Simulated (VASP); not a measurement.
Ca2Si:

```xyz
3
Lattice="0.0000 3.5797 3.5797 3.5797 0.0000 3.5797 3.5797 3.5797 0.0000" Properties=species:S:1:pos:R:3 pbc="T T T"
Si    0.0000    0.0000    0.0000
Ca    1.7899    1.7899    1.7899
Ca    5.3696    5.3696    5.3696
```

The cell was built by a generator and needn't be a form met in nature.

Base run:

```yaml
Program: VASP 6.6.1
Functional: r2SCAN
Potentials_or_basis: VASP PAW PBE potentials, release 64 (Si, Ca_sv)
Cutoff: 520 eV
k_mesh: 4 × 4 × 4
Occupations: gaussian, width 0.01 eV
Spin: no spin polarisation
```

Its results: band gap on the k mesh 0.77 eV, direct; pressure 0.1 GPa.

Problem. The run is repeated on the same cell with these changes: functional from r2SCAN to HSE06. What comes out?

Solution. Band gap on the k mesh 1.03 eV, indirect (least direct gap 1.06 eV); pressure 0.2 GPa.

HSE06 gives the wider gap, since exact exchange removes part of the self-interaction.

Caveats: the PAW data sets were made with another functional, which shifts forces and pressure a little.

A k mesh can miss the band edges.

Wall-clock times with 3 atoms in the input: r2SCAN single point, 58 s; HSE06 single point, 25 min. They ran on one MPI rank of Intel Xeon 6975P-C (Granite Rapids). Launch command: `mpirun -np 1 vasp_std > vasp.out`. The times give a sense of scale, and aren't a controlled comparison. The hosts were shared with other jobs, which can slow a run.
